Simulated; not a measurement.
Method: DFT PBE, scalar-relativistic, plane waves, PAW. Settings: cutoff 420 eV, Γ-centred meshes spaced at most about 0.3 Å⁻¹, and about 0.25 Å⁻¹ or finer for metals (2π included), Gaussian smearing. No spin polarisation.

Energies over the elements count from the elements' standard structures at the same level, with no fitted energy shifts.

These are static total energies at zero pressure. Only the structures computed here compete, so a lower one can exist. Weakly bound directions are ill-defined at this level, which has no dispersion term. Spin–orbit coupling, which can matter for Te, is left out. The reference forms of S and Te are held partly by dispersion forces, which this level lacks.

A search for BeTeS₄ gave 6 distinct relaxed structures. Coordination counts S atoms around Be and Te (those within 1.25 times the shortest such distance or 1.15 times the sum of covalent radii, 1.27 where that leaves under three; a plus sign parts nearer from farther groups). Cells relaxed within their symmetry can be saddle points.

Q: Which structure of BeTeS₄ came out lowest?

A: The one with space group P2/c (No. 13), reached from: a cell proposed by chemical analogy. It has a = 6.863 Å, b = 7.660 Å, c = 7.605 Å, β = 116.8°, 29.7 Å³/atom, no gap on the mesh. Be has 4 S at 2.09–2.10 Å; Te has 2 S at 2.35 Å; S on its first site is surrounded by 1 Be at 2.09 Å and 1 Te at 2.35 Å; around S on its second site lie 1 S at 2.03 Å and 1 Be at 2.10 Å. Its energy over the elements is −0.17 eV/atom. It lies below the elements, which doesn't yet make it stable against other compounds or structures. An observed structure of this formula, if there is one, may be missing.

```
Be Te S
1.0
     6.86284    0.00000    0.00000
     0.00000    7.66016    0.00000
    -3.42948    0.00000    6.78762
Be Te S
2 2 8
Direct
  0.50000 0.78390 0.75000
  0.50000 0.21610 0.25000
  0.00000 0.81907 0.75000
  0.00000 0.18093 0.25000
  0.74614 0.61724 0.75872
  0.25386 0.61724 0.74128
  0.37477 0.92006 0.48241
  0.62523 0.92006 0.01759
  0.25386 0.38276 0.24128
  0.74614 0.38276 0.25872
  0.62523 0.07994 0.51759
  0.37477 0.07994 0.98241
```

Q: How much higher is the P-1 structure with 24.1 Å³/atom and coordination Be 4, Te 4 (reached from: random cell)?

A: 130 meV/atom. Its gap on the mesh is 0.34 eV. It holds S–S pairs (shortest 2.09 Å).

Q: How much higher is the P2/m structure with 20.3 Å³/atom and coordination Be 2, Te 4+2 (reached from: CoNiAs4 type (P2/m))?

A: 164 meV/atom. It has no gap on its mesh. It holds S–S pairs (shortest 2.06 Å).

Some types were kept out of the candidates beforehand, so the set may lack a known form.
